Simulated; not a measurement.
Method: DFT PBE, scalar-relativistic, plane waves, PAW. Settings: cutoff 420 eV, Γ-centred meshes spaced at most about 0.3 Å⁻¹, and about 0.25 Å⁻¹ or finer for metals (2π included), Gaussian smearing. No spin polarisation.

All energies are static (0 K, no zero-point motion).

Compare these two cells of InBiTe3, each relaxed at this level.

A. Space group Pm-3m (No. 221), cubic, a = 5.637 Å. Around In lie 6 Te at 2.82 Å; Bi is surrounded by 12 Te at 3.99 Å; Te is surrounded by 2 In at 2.82 Å, 4 Bi at 3.99 Å and 8 Te at 3.99 Å.

B. Space group Pm-3m (No. 221), cubic, a = 5.979 Å. In has 12 Te at 4.23 Å (long against the sum of covalent radii); Bi is surrounded by 6 Te at 2.99 Å; Te is surrounded by 2 Bi at 2.99 Å, 4 In at 4.23 Å and 8 Te at 4.23 Å.

Task: Which arrangement of the elements on these sites is preferred, and by what margin?

Result: B is lower, by 101 meV/atom. The two share one framework of sites and differ in which element sits where. A has the cubic perovskite type, space group Pm-3m (No. 221), 35.8 Å³/atom and no gap on its mesh; B has space group Pm-3m (No. 221), 42.8 Å³/atom and no gap. Counting Te atoms around Bi and In (those within 1.25 times the shortest such distance or 1.15 times the sum of covalent radii, 1.27 where that leaves under three; the shortest distance is added where it exceeds 1.18 times the sum of covalent radii), A has In 6, Bi 12 from 4.0 Å and B has In 12 from 4.2 Å, Bi 6. The lower one is the more open, so pressure narrows the difference. Even the lower one lies +0.32 eV/atom against the reference forms of the elements (uncorrected), so neither is stable at this level. Both come from invented guesses. The lowest form computed isn't among them: it has space group P4mm (No. 99), 39.8 Å³/atom and lies 0.35 eV/atom below the best shown.

These runs have no spin–orbit coupling, which can matter for Bi and Te. In stands nearly free of neighbours here, and without spin polarisation the energy of such atoms comes out too high.
